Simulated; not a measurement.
Structure: a WSe2 bilayer, stacking AB, at its r2SCAN+rVV10 minimum. In-plane lattice: a = 3.300 Å, b = 3.300 Å, γ = 120.0°; thickness between the outer nuclei 9.92 Å. W has 6 Se at 2.53 Å; Se has 3 W at 2.53 Å.

```
W Se
1.0
     3.30034    0.00000    0.00000
    -1.65017    2.85818    0.00000
     0.00000    0.00000   44.81555
W Se
2 4
Direct
  0.33333 0.66667 0.23881
  0.66667 0.33333 0.38598
  0.66667 0.33333 0.27595
  0.66667 0.33333 0.20167
  0.00000 0.00000 0.42311
  0.00000 0.00000 0.34882
```
The sheet repeats along a and b alone.

3 runs of the program on this cell differ in the functional (and in the settings that go with it). Levels are in eV from each run's valence top; v1 is the last filled band, c1 the first empty one.

Run A, mean stress -6.0 N/m (compression positive):

| point | v5 | v3 | v1 | c1 | c2 | c3 |
| --- | --- | --- | --- | --- | --- | --- |
| Γ | -1.39 | -1.35 | 0.00 | 2.80 | 2.80 | 2.86 |
| M | -2.10 | -1.09 | -0.98 | 2.23 | 2.28 | 2.56 |
| K | -3.37 | -2.39 | -0.11 | 1.41 | 1.46 | 2.63 |

Run B, mean stress +1.7 N/m (compression positive):

| point | v5 | v3 | v1 | c1 | c2 | c3 |
| --- | --- | --- | --- | --- | --- | --- |
| Γ | -1.50 | -1.45 | 0.00 | 2.95 | 2.95 | 3.02 |
| M | -2.27 | -1.22 | -1.13 | 2.40 | 2.45 | 2.74 |
| K | -3.57 | -2.58 | -0.10 | 1.55 | 1.59 | 2.88 |

Run C, mean stress -0.1 N/m (compression positive):

| point | v5 | v3 | v1 | c1 | c2 | c3 |
| --- | --- | --- | --- | --- | --- | --- |
| Γ | -1.55 | -1.50 | 0.00 | 3.48 | 3.48 | 3.55 |
| M | -2.39 | -1.29 | -1.20 | 2.93 | 2.97 | 3.28 |
| K | -3.74 | -2.71 | -0.09 | 1.99 | 2.03 | 3.40 |

Problem. Match the runs to LDA, r2SCAN, r2SCANh.

Solution. A is LDA, B is r2SCAN, C is r2SCANh. In order of the gap: LDA 1.37, r2SCAN 1.55, r2SCANh 1.99 eV.

(Calculated; spin-unpolarised; the phase may be known or hypothetical.)

No spin-orbit coupling is included; it can move band edges with weight on the heavy atoms by tenths of an eV.

The program warns that its thresholds are loose for a hybrid's stress.

The meshes of the hybrids are coarse, so their gaps aren't converged to the digits shown.

Timing: 6 timed runs behind this (inputs of 6 atoms) needed 18 s to 1.9 min of wall time each (median 54 s), on 2 threads of AMD EPYC 7R13 (Zen 3), plus one NVIDIA H100 GPU for 3 of the runs. For example: LDA single point, 18 s on 2 threads; r2SCAN single point, 44 s on 2 threads; r2SCAN+rVV10 relaxation, 91 s on one NVIDIA H100 GPU, with 2 threads; r2SCANh single point, 1.9 min on one NVIDIA H100 GPU, with 2 threads. This isn't a like-for-like benchmark. The hosts were shared, so the times are rough. The program was a development build.
